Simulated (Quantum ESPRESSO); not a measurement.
Runs of Quantum ESPRESSO 7.5 on ReS2. Symmetry: Fm-3m, No. 225, cubic system. Conventional cell: a = 5.944 Å, b = 5.944 Å, c = 5.944 Å, α = 90.00°, β = 90.00°, γ = 90.00°. Re (site symmetry m-3m) is surrounded by 8 S at 2.57 Å. S (site symmetry -43m) has 4 Re at 2.57 Å as nearest neighbours. Measurements of this composition are mostly on another form, of space group No. 2.

```csv
level,gap on the mesh (eV),pressure (GPa),moment (μB)
RPBE+U,none,15.1,2.97
PW91+U,none,(b),2.97
revPBE+U,none,14.3,2.97
PBE+U,none,(a),2.97
PBEsol+U,none,6.5,2.94
```

Alike in all rows: task single point; potentials or basis SPMS 1.0 PBE; spin collinear, ferromagnetic start; Re d U = 5 eV; cell as given; k mesh 6 × 6 × 6; cutoff (eV) 884; smearing gaussian 0.05 eV.

Task: Estimate the missing entries.

Result: (a) 12.1; (b) 12.5.

Caveats: the potentials were made for another functional, which shifts forces and pressure (some runs).

A k mesh can miss the band edges, and the runs leave out spin-orbit coupling on Re.

A gap of «none» marks a metal or a gap under the smearing width.

Wall times with 3 atoms in the input: RPBE+U single point, 32 s; revPBE+U single point, 36 s; PBEsol+U single point, 37 s; PBE+U single point, 37 s; PW91+U single point, 40 s. They ran on 2 MPI ranks of Intel Xeon Platinum 8259CL (Skylake/Cascade Lake). Each time covers all that its run computed. The hosts were shared with other jobs, which can slow a run.
